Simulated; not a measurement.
# Equation of state of nickel, simple cubic

The calculation used DFT, RPBE, plane waves (420 eV) with PAW, scalar-relativistic. (PAW data from PBE, frozen cores regenerated.)

The cell is scaled uniformly from the relaxed one, with fractional coordinates and shape fixed. Energies are extrapolated to zero smearing, pressures are those at the given smearing. Magnetic state: spin not included. It is not the lowest magnetic state of this structure.

| V (Å³/atom) | E − E₀ (meV/atom) | P (GPa) |
| --- | --- | --- |
| 11.448 | 91.4 | 22.52 |
| 11.969 | 35.9 | 13.17 |
| 12.489 | 7.3 | 5.78 |
| 13.009 | 0.1 | -0.07 |
| 13.530 | 9.8 | -4.69 |
| 14.050 | 32.8 | -8.33 |
| 14.570 | 66.3 | -11.19 |

Problem. Fit a third-order Birch-Murnaghan equation.

Solution. V₀ = 12.95 Å³/atom, B₀ = 132 GPa, B₀′ = 4.8.

Time and hardware: 7 timed runs behind this (RPBE equation of state) took 1.9 to 2.8 s of wall time each (median 2.4 s), on 2 threads (processor not recorded). The program was a development build.
